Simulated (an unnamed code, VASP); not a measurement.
## TaS2: VASP beside the unnamed code

The input INCAR:

```
PREC = Accurate
ENCUT = 520
EDIFF = 1E-6
ISMEAR = 0
SIGMA = 0.1
LREAL = False
LASPH = True
NELM = 60
ALGO = Fast
ISIF = 2
LWAVE = False
LCHARG = False
LDIPOL = True
IDIPOL = 3
DIPOL = 0.5 0.5 0.500
GGA = PE
IVDW = 12
NBANDS = 18
```

The input KPOINTS:

```
regular mesh
0
Gamma
  6 6 1
```

File POSCAR:

```
TaS2
1.0
    3.7190832000      0.0000000000      0.0000000000
   -1.8595416000      3.2208205300      0.0000000000
    0.0000000000      0.0000000000     32.0000000000
Ta S
1 2
Direct
    0.0000000000      0.0000000000      0.5000000000
    0.3333333333      0.6666666667      0.5492872117
    0.6666666667      0.3333333333      0.4507127883
```

Input for the unnamed code:

```yaml
crystal:
  lattice:
    - [3.7190832, 0.0, 0.0]
    - [-1.8595416, 3.22082053, 0.0]
    - [0.0, 0.0, 32.0]
  atoms:
    - { symbol: Ta, position: [0.0, 0.0, 0.5] }
    - { symbol: S, position: [0.3333333333, 0.6666666667, 0.5492872117] }
    - { symbol: S, position: [0.6666666667, 0.3333333333, 0.4507127883] }
  periodic: [true, true, false]
basis:
  ecutwfc: 420
kpoints:
  mp_grid: { grid: [6, 6, 1] }
hamiltonian:
  xc: pbe
  dispersion: d3bj
scf:
  occupations: { method: gaussian, width: 0.1 }
output:
  forces: true
  stress: true
  eigenvalues: true
```

The cell was built by a generator and needn't be a form met in nature.

Alike in both runs: task single point; functional PBE; dispersion D3(BJ); k mesh 6 × 6 × 1; occupations gaussian, width 0.1 eV; no spin polarisation.

```csv
,VASP,unnamed code
version,VASP 6.6.1,unnamed code
potentials or method,"VASP PAW PBE potentials, release 64 (Ta_pv, S)","scalar-relativistic, plane waves, PAW"
plane-wave cutoff (eV),520,420
valence electrons in the cell,23,25
```

The unnamed code gave:

| Quantity | Value |
| --- | --- |
| gap on the k mesh at the Fermi level (eV) | none |
| rms of the force components (eV/Å) | 1.042 |
| work function, face that differs most (eV) | 5.24 |

Problem. Which values does VASP return?

Solution. gap on the k mesh at the Fermi level (eV): none; rms of the force components (eV/Å): 1.042; work function, face that differs most (eV): 4.93.

Atom by atom the forces differ by 0.000 eV/Å (rms over components). A gap of «none» marks a metal or a gap that the smearing closes. The two sets of potentials don't hold the same shells in valence.

The runs have no spin-orbit coupling, so splittings on Ta are missing.
